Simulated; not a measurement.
## Notes on AlGeI

```
I Ge Al
1.0
     4.60857   -0.01024    0.01277
    -0.01024    4.59423   -0.02510
     0.02278   -0.04477    8.13261
I Ge Al
2 2 2
Direct
  0.23897 0.29355 0.61073
  0.73888 0.76506 0.38518
  0.23896 0.27069 0.21918
  0.76689 0.77174 0.78315
  0.73959 0.24164 0.01071
  0.25226 0.75839 0.98810
```

Single point with r2SCAN, no spin polarisation. Cutoff 500 eV, PAW datasets, 4×4×3 (shifted by 0.5, 0.5, 0.5 steps) k mesh, fermi-dirac filling (width 0.0209 eV).

Question: Where is the largest force?

Answer: The largest is on Ge3: 0.77 eV/Å, components (-0.02, 0.01, -0.77). It makes 55° with the line to a nearest neighbour, Al5 at 2.86 Å.

Question: Is the cell too large or too small?

Answer: The pressure is -4.5 GPa (compression positive), so with the atoms held at these fractions the cell would first shrink.

Question: Is there a gap?

Answer: It is a metal, with about 5 states/eV a cell as the mean within 0.25 eV of the Fermi level, mostly Ge p (43 %), I p (27 %) and Al p (21 %).

Question: Is it stable against the elements?

Answer: 0.42 eV an atom against the elements' usual phases (free molecules for gases, crystals otherwise, with no correction for O₂ or N₂), so at this geometry it isn't bound against them. Relaxing would lower it.

Origin: a known structure type with other elements, at an estimated volume, so it need not be a known compound. Caveats: the k mesh is coarse if the cell is a metal.

The run behind this (6 atoms in its input) took 22 s on one thread (processor not recorded). The program was a development build.
